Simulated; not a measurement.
SiS2 built on the CdI2 prototype, relaxed with r2SCAN+rVV10: 5 runs, each a construction of maximally localised Wannier functions. The symmetry is P-3m1 (No. 164, trigonal); conventional cell a = 3.281 Å, c = 5.893 Å, 18.31 Å³ an atom. Si has 6 S at 2.31 Å; S has 3 Si at 2.31 Å. The structure was generated, not taken from experiment, and needn't be the ground state; spin polarisation is off.

```yaml
crystal:
  lattice:
    - [3.28114, 0.00000, 0.00000]
    - [-1.64057, 2.84155, 0.00000]
    - [0.00000, 0.00000, 5.89254]
  atoms:
    - { symbol: Si, position: [0.00000, 0.00000, 0.00000] }
    - { symbol: S, position: [0.33333, 0.66667, 0.22289] }
    - { symbol: S, position: [0.66667, 0.33333, 0.77711] }
```

Windows count from the top of the filled bands; a dash means that no such window was set (without an outer window there is no disentanglement).

```csv
functional,SCF mesh,trial orbitals,functions,mesh,window (eV),frozen (eV),Ω total (Å²),Ω invariant (Å²),largest spread (Å²),least projectability
PBE,9×9×4,"S s, S p",8,6×6×4,–,–,10.64,9.45,1.34,0.69
PBE,9×9×4,"S s, S p",8,12×12×4,–,–,11.20,10.09,1.42,0.68
r2SCAN,9×9×4,"S s, S p",8,6×6×4,–,–,10.39,9.22,1.30,0.70
HSE06,6×6×4,"S s, S p",8,6×6×4,–,–,10.24,9.09,1.29,0.71
```

**Question.** Estimate from these rows what the further settings give.
```json
{"functional": "PBE", "SCF mesh": "9×9×4", "trial orbitals": "S s, S p", "functions": "8", "mesh": "6×6×2", "window (eV)": "–", "frozen (eV)": "–"}
```

**Answer.**

| functional | SCF mesh | trial orbitals | functions | mesh | window (eV) | frozen (eV) | Ω total (Å²) | Ω invariant (Å²) | largest spread (Å²) | least projectability |
| --- | --- | --- | --- | --- | --- | --- | --- | --- | --- | --- |
| PBE | 9×9×4 | S s, S p | 8 | 6×6×2 | – | – | 10.34 | 9.12 | 1.30 | 0.69 |

For S s, S p with PBE the spread goes 10.34 Å² (6×6×2), 10.64 Å² (6×6×4), 11.20 Å² (12×12×4): finite differences on a coarse mesh understate it.

Time and hardware: 5 timed runs behind this (inputs of 3 atoms) took 1.5 s to 1.8 min of wall time each (median 3.1 s), on 4 threads of Arm Neoverse V1. Launch command: `dft run input.yaml --threads 4 --pin off --max-ram 3686MiB --backend cpu --events-out ev --progress --plain --runs-dir out`. The hosts were shared, so the times are rough. The program was a development build.
